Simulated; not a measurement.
A relaxed cell of In2SbAs is given with its symmetry left out. The cell was found from a structure generator's guess, not taken from experiment.

Method: DFT PBE, scalar-relativistic, plane waves, PAW. Cutoff 420 eV, Γ-centred mesh, Gaussian smearing, no spin polarisation.

```
In Sb As
1.0
     4.53261    0.00000    0.00000
     0.00000    4.53261    0.00000
     0.00000    0.00000    6.41732
In Sb As
2 1 1
Direct
  0.50000 0.00000 0.73354
  0.00000 0.50000 0.26646
  0.00000 0.00000 0.00000
  0.50000 0.50000 0.50000
```

Formation energies are uncorrected and refer to the elements' standard structures at the same level.

Task: What space group does it have?

Result: P-4m2 (No. 115), with Sb and As ordered on zinc blende sites. Conventional cell: a = 4.533 Å, c = 6.417 Å. In has 2 As at 2.72 Å and 2 Sb at 2.84 Å; Sb has 4 In at 2.84 Å; around As lie 4 In at 2.72 Å.

Task: How far does it lie from the elements in energy?

Result: −0.16 eV/atom. A negative formation energy is needed for stability but isn't enough: competing phases decide.

Task: Is it a metal?

Result: There is no gap on the 10×10×8 mesh, but valence and conduction bands meet within 0.015 eV, so at this level it has a zero gap rather than a metal's Fermi surface.

The last run used a 10×10×8 mesh (in the run's order of axes) for its 4-atom cell and Gaussian smearing of 0.10 eV. These runs have no spin–orbit coupling, which can matter for Sb. The zero gap may come from the functional, which often closes small gaps. The reference form of As is held partly by dispersion forces, which this level lacks. Symmetry constrained the relaxation, so the result can be a saddle point.

Wall time of the runs with 4 atoms in the input, where recorded: PBE single point, 3.7 s; PBE cell relaxation (2 runs), 29 s to 2.1 min each. They ran on one thread of Intel Xeon 6975P-C (Granite Rapids). Launch command: `dft run input.yaml --threads 1 --pin off --max-ram 2560MiB --backend cpu --events-out ev --progress --plain --runs-dir out`. Each time covers all that its run computed. The hosts were shared, and the program was a development build.
